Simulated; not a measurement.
# ThS (rocksalt): equation of state

An exercise on one series of results from a longer session: the logs are not shown, and one member is left open.

Computed with an electronic-structure code (DFT HSE06, scalar-relativistic, plane waves, PAW, unless a step's input says otherwise).

## Starting point

It takes space group Fm-3m (No. 225, cubic). Conventional cell: a = 5.692 Å, b = 5.692 Å, c = 5.692 Å, α = 90.00°, β = 90.00°, γ = 90.00°. Th (site symmetry m-3m) is surrounded by 6 S at 2.85 Å. S (site symmetry m-3m) is surrounded by 6 Th at 2.85 Å.

Coordinates:

```
Th S
1.0
     0.00000    2.84591    2.84591
     2.84591    0.00000    2.84591
     2.84591    2.84591    0.00000
Th S
1 1
Direct
  0.50000 0.50000 0.50000
  0.00000 0.00000 0.00000
```

This cell comes from an earlier session at HSE06: 23.050 Å³/atom at 0.00 GPa, on a 6×6×6 mesh.

Volume factors to run: 0.980, 1.020, 0.960, 1.040.

The first run:

input.yaml

```yaml
crystal:
  lattice:
    - [0.0, 2.8268070489, 2.8268070489]
    - [2.8268070489, 0.0, 2.8268070489]
    - [2.8268070489, 2.8268070489, 0.0]
  atoms:
    - { symbol: Th, position: [0.5, 0.5, 0.5] }
    - { symbol: S, position: [0.0, 0.0, 0.0] }
basis:
  ecutwfc: 420
  ecutrho_ratio: 4
kpoints:
  mp_grid: { grid: [6, 6, 6] }
hamiltonian:
  xc: hse06
scf:
  occupations: { method: gaussian, width: 0.05 }
output:
  forces: true
  stress: true
  eigenvalues: true
```

Launch:

```
$ dft run input.yaml --threads 4 --pin off --max-ram 8192MiB --backend cpu --events-out ev --progress --plain --runs-dir out
```

Steps of the session up to this table: Volume × 0.980; Volume × 1.020; At 0.960 of the relaxed volume; At 1.040 of the relaxed volume.

One of the session's tables, all rows but one given; the rest of the session is left out.

It belongs to the step «The fit». 

```
volume (Å³/atom)  energy (meV/atom)  pressure (GPa)
          22.128              16.06            5.78
          22.589               3.87            2.73
          23.050               0.00            0.00
          23.511                  ?               ?
          23.972              13.81           -4.63
```

Q: Estimate the row for volume (Å³/atom) = 23.511 from the others.

Worked estimate for «energy (meV/atom)». A straight line through the neighbours (23.050, 0.00) and (23.972, 13.81) gives 0.00 + (13.81 − 0.00) × (23.511 − 23.050) / (23.972 − 23.050) = 6.90; a parabola fitted to 3 rows on both sides gives 3.31.

As computed: energy (meV/atom): 3.57; pressure (GPa): -2.45. In «energy (meV/atom)» the line misses by +3.33 and the parabola by -0.26.

Caveats from the session: The program warned that the SCF threshold is loose for the stress of this hybrid run. For a metal under a hybrid functional this mesh is coarse. Warnings in the runs' records: stress scf threshold loose, stress exchange threshold loose, filled band counts differ across k points.

Timing: 5 of the runs behind this (HSE06 single point; inputs of 2 atoms) needed 15 s to 1.9 min of wall time each (median 15 s), on 4 threads of Arm Neoverse V1. The hosts were shared, and the program was a development build.
